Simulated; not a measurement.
MgBr2 built on the CdI2 prototype, relaxed with r2SCAN+rVV10, was run under altered settings. All numbers are computed, without spin polarisation but where a row says otherwise.

```yaml
crystal:
  lattice:
    - [3.82742, 0.00000, 0.00000]
    - [-1.91371, 3.31464, 0.00000]
    - [0.00000, 0.00000, 6.26934]
  atoms:
    - { symbol: Mg, position: [0.00000, 0.00000, 0.00000] }
    - { symbol: Br, position: [0.33333, 0.66667, 0.23923] }
    - { symbol: Br, position: [0.66667, 0.33333, 0.76077] }
```

The base run's other keys:
```yaml
kpoints:
  mp_grid: { grid: [6, 6, 4] }
hamiltonian:
  xc: pbe
scf:
  occupations: { method: fixed }
  n_extra_bands: 4
```

It takes 6 iterations with 1545 plane waves at 420 eV and 24 k points, and leaves a mean stress of +1.74 GPa. The gap over this mesh is 4.363 eV. It ran on 4 threads of Arm Neoverse N1, with other jobs on the host.

Outcomes, with energy and stress as changes against the base:
```csv
setting,outcome,ΔF (meV/atom),Δ mean stress (GPa),gap on the mesh (eV),iterations,wall time
basis.ecutwfc: 500,converged,-0.5,0.00,4.363,6,1.3 s
basis.ecutrho_ratio: 12,converged,0.0,0.00,4.363,6,1.4 s
scf.occupations: cold 0.5,converged,0.0,0.00,4.363,5,1 s
hamiltonian.xc: lda,converged,–,-3.40,4.013,6,1.1 s
"kpoints.mp_grid.shift: [0.5, 0.5, 0.5]","converged, warned",-0.2,0.00,4.955,6,1.6 s
scf.mixing.ndim: 30,converged,0.0,0.00,4.363,6,1.1 s
hamiltonian.xc: r2scan (cutoff then 500 eV),converged,–,-1.06,5.203,6,2.7 s
scf.convergence.dr2_threshold: 1e-12,converged,0.0,0.00,4.363,9,1.3 s
scf.occupations: gaussian 0.001,converged,0.0,0.00,4.363,6,1.1 s
scf.mixing.ndim: 1,converged,0.0,0.00,4.363,12,1.4 s
scf.occupations: cold 0.001,converged,0.0,0.00,4.363,5,1.1 s
basis.ecutwfc: 200,"converged, warned",+1183,-0.04,4.542,6,0.58 s
scf.occupations: gaussian 0.5,converged,0.0,0.00,4.363,6,1.1 s
hamiltonian.xc: pw91,refused,–,–,–,–,0.03 s
```
A dash marks a value that wasn't obtained or can't be compared. Stress is positive in compression. Its mean hides that meshes of lower symmetry stress the axes unequally. The base took 1.1 s.

- hamiltonian.xc: lda. The mean stress moves by -3.40 GPa and the gap on the mesh by -0.350 eV (to 4.013). It's another functional on the same cell, so totals aren't comparable.
- kpoints.mp_grid.shift: [0.5, 0.5, 0.5]. The free energy moves by -0.2 meV an atom, the mean stress by 0.00 GPa and the gap on the mesh by +0.592 eV (to 4.955). The mesh breaks the crystal's symmetry, so the stress, and any force that symmetry no longer fixes, lose it too. The gap changes mostly because other points are sampled; a mesh that misses a band edge overestimates it. Warned: symmetry narrowed by mesh.
- hamiltonian.xc: r2scan. The cutoff follows the functional, from 420 to 500 eV. The mean stress moves by -1.06 GPa and the gap on the mesh by +0.840 eV (to 5.203). It's another functional on the same cell, so totals aren't comparable.
- basis.ecutwfc: 200. 537 plane waves in place of 1545. The free energy moves by +1183 meV an atom, the mean stress by -0.04 GPa and the gap on the mesh by +0.179 eV (to 4.542). The basis is too small: these are errors of the cutoff. Warned: cutoff below recommended.
- hamiltonian.xc: pw91. The program doesn't start. Error: YAML parse error: line 13 column 7: hamiltonian.xc: unknown variant `pw91`, expected one of […]

Within 1 meV an atom, 0.1 GPa and 0.005 eV of the base stay: basis.ecutwfc: 500; basis.ecutrho_ratio: 12; scf.occupations: cold 0.5; scf.mixing.ndim: 30; scf.convergence.dr2_threshold: 1e-12; scf.occupations: gaussian 0.001; scf.mixing.ndim: 1; scf.occupations: cold 0.001; scf.occupations: gaussian 0.5.

The runs are scalar-relativistic, without spin-orbit coupling.
